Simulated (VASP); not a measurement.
Wanted: the native input for a VASP 6.6.1 run.

| Item | Value |
| --- | --- |
| Task | single point |
| Functional | PBE |
| Potentials or basis | VASP PAW PBE potentials, release 64 (Hf_pv, C) |
| Cutoff | 520 eV |
| k mesh | 5 × 3 × 3 |
| Occupations | gaussian, width 0.1 eV |
| Spin | no spin polarisation |
| Hubbard terms | Hf d U = 1.0 eV |
| Dipole correction | no |
| Further INCAR settings | ALGO = Normal; EDIFF = 1e-06; NBANDS = 38 |

The structure of HfC lies in POSCAR:

```
HfC
1.0
   -2.0544530000      0.0363480000      2.1207970000
    2.2740150000     -4.4753550000      2.2676630000
    2.0178080000      4.2918430000      2.1568470000
Hf C
4 4
Direct
    0.9964921304      0.0010915190     -0.0004519180
    0.9821842230      0.5019073810      0.4950081527
    0.5291141039      1.0040647997      0.5069524170
    0.5089669430      0.4822141675      0.9758254566
    1.0371864749      0.2282155449      0.7292687374
    0.0404206094      0.7220552615      0.2199335848
    0.4895160591      0.2523404077      0.2411621244
    0.5113365337      0.7687241526      0.7601469624
```

The cell was built by a generator and needn't be a form met in nature.

The input as run:

INCAR

```
SYSTEM = HfC
PREC = Accurate
ENCUT = 520
EDIFF = 1E-6
ISMEAR = 0
SIGMA = 0.1
LREAL = .False.
LASPH = .True.
NELM = 150
ALGO = Normal
ISIF = 2
LWAVE = .False.
LCHARG = .True.
LMAXMIX = 4
LDAU = .True.
LDAUTYPE = 2
LDAUL = 2 -1
LDAUU = 1 0
LDAUJ = 0 0
LDAUPRINT = 1
GGA = PE
LELF = .True.
LVHAR = .True.
NBANDS = 38
```

KPOINTS

```
regular mesh
0
Gamma
  5 3 3
  0 0 0
```

Potentials or basis: VASP PAW PBE potentials, release 64 (Hf_pv, C).

Launch:

```sh
$ cat potpaw_PBE.64/Hf_pv/POTCAR potpaw_PBE.64/C/POTCAR > POTCAR
$ mpirun -np 1 vasp_std > vasp.out
```

Results of the run:

| Quantity | Value |
| --- | --- |
| Pressure | 97.8 GPa |
| Largest force | 5.437 eV/Å |
| Band gap on the k mesh | none (metal or under the smearing width) |

Caveat: the k mesh is coarse (spacing up to 0.43 Å⁻¹), so the values aren't converged; the pressure on the cell as given is tens of GPa; U without spin polarisation on a metal has little footing; the U is typed as a test and isn't derived for this compound; forces of over 1 eV/Å show positions far from the minimum, so gaps and moduli don't describe the material at rest.

Run time: 52 s on 1 thread of Intel(R) Xeon(R) 6975P-C (Granite Rapids) (shared host), peak memory 0.21 GiB.
